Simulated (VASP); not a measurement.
Input of a VASP 6.6.1 run:

INCAR

```
SYSTEM = AlAs
ALGO = Fast
EDIFF = 1E-6
ENCUT = 520
GGA = PS
ISIF = 2
ISMEAR = 0
LASPH = .TRUE.
LCHARG = .TRUE.
LELF = .TRUE.
LREAL = .FALSE.
LVHAR = .TRUE.
LWAVE = .FALSE.
NBANDS = 11
NELM = 100
PREC = Accurate
SIGMA = 0.05
```

File KPOINTS:

```
k-points
0
G
  6 6 6
  0 0 0
```

Contents of POSCAR:

```
AlAs
1.0
    0.0000000000      2.6185040736      2.6185040736
    2.6185040736      0.0000000000      2.6185040736
    2.6185040736      2.6185040736      0.0000000000
Al As
1 1
Direct
    0.0000000000      0.0000000000      0.0000000000
    0.5000000000      0.5000000000      0.5000000000
```

Potentials or basis: VASP PAW PBE potentials, release 64 (Al, As).

Launch:

```sh
$ cat potpaw_PBE.64/Al/POTCAR potpaw_PBE.64/As/POTCAR > POTCAR
$ mpirun -np 1 vasp_std > vasp.out
```

Task: Predict the band gap on the k mesh.

Result: None (metal or under the smearing width).

Task: Estimate the pressure.

Result: 1.5 GPa.

Caveat: the PAW data sets were made with another functional, which shifts forces and pressure a little.

Time and hardware: the PBEsol single point behind this (2 atoms in its input) took 5.2 s on one MPI rank of Intel Xeon 6975P-C (Granite Rapids). The host was shared with other jobs, which can slow a run.
